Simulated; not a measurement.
# Cu2O: a single-point run

The task is a single-point run on Cu2O. The structure is shown as the input types it. The cell is built on a prototype (antifluorite) and needn't be the phase found in nature.

Program: an electronic-structure code. Level of theory: density functional or hybrid calculation with the settings of its input, plane waves (as first typed). These are calculated values, not measurements.

3 further runs of the same task are left out: 3 that didn't finish.

## Step 1: Starting point

Symmetry: Fm-3m, No. 225, cubic system. Conventional cell: a = 5.093 Å, b = 5.093 Å, c = 5.093 Å, α = 90.00°, β = 90.00°, γ = 90.00°. O (site symmetry m-3m) has 8 Cu at 2.21 Å as nearest neighbours. Cu (site symmetry -43m) has 4 O at 2.21 Å as nearest neighbours.

Coordinates:

```
O Cu
1.0
     0.00000    2.54628    2.54628
     2.54628    0.00000    2.54628
     2.54628    2.54628    0.00000
O Cu
1 2
Direct
  0.00000 0.00000 0.00000
  0.25000 0.25000 0.25000
  0.75000 0.75000 0.75000
```

## Step 2: Running it

Input file input.yaml:

```yaml
crystal:
  lattice:
    - [0.0, 2.5462829316, 2.5462829316]
    - [2.5462829316, 0.0, 2.5462829316]
    - [2.5462829316, 2.5462829316, 0.0]
  atoms:
    - { symbol: O, position: [0.0, 0.0, 0.0] }
    - { symbol: Cu, position: [0.25, 0.25, 0.25] }
    - { symbol: Cu, position: [0.75, 0.75, 0.75] }
kpoints:
  mp_grid: { grid: [6, 6, 6] }
hamiltonian:
  xc: r2scan
scf:
  occupations: { method: fermi_dirac, width: 0.02 }
  n_extra_bands: 4
  max_iter: 87
output:
  forces: true
  stress: true
  eigenvalues: true
basis:
  ecutrho_ratio: 2
```

Started as:

```bash
> dft run input.yaml --threads 4 --pin off --max-ram 3686MiB --backend cpu --events-out ev --progress --plain --runs-dir out
```

Q: Will this input give a usable result? If not, why, and what should change?

This run ends as converged, with warnings (cutoff below recommended). Its log warns: «basis.ecutrho_ratio = 2 (ecutrho = 1000 eV) is below the records' recommended 2000 eV»

The suspect setting: basis.ecutrho_ratio is 2. The grid or cutoff for the density and potential is too coarse for the wavefunction basis: a density holds Fourier components up to twice the waves' wavevector.

The test: delete basis.ecutrho_ratio (the default then holds).

Timing: of two timed runs behind this (inputs of 3 atoms), the shorter took 0.83 s of wall time and the longer 1.1 s, on 4 threads (processor not recorded). Of these: r2SCAN single point, 0.83 s. The program was a development build.
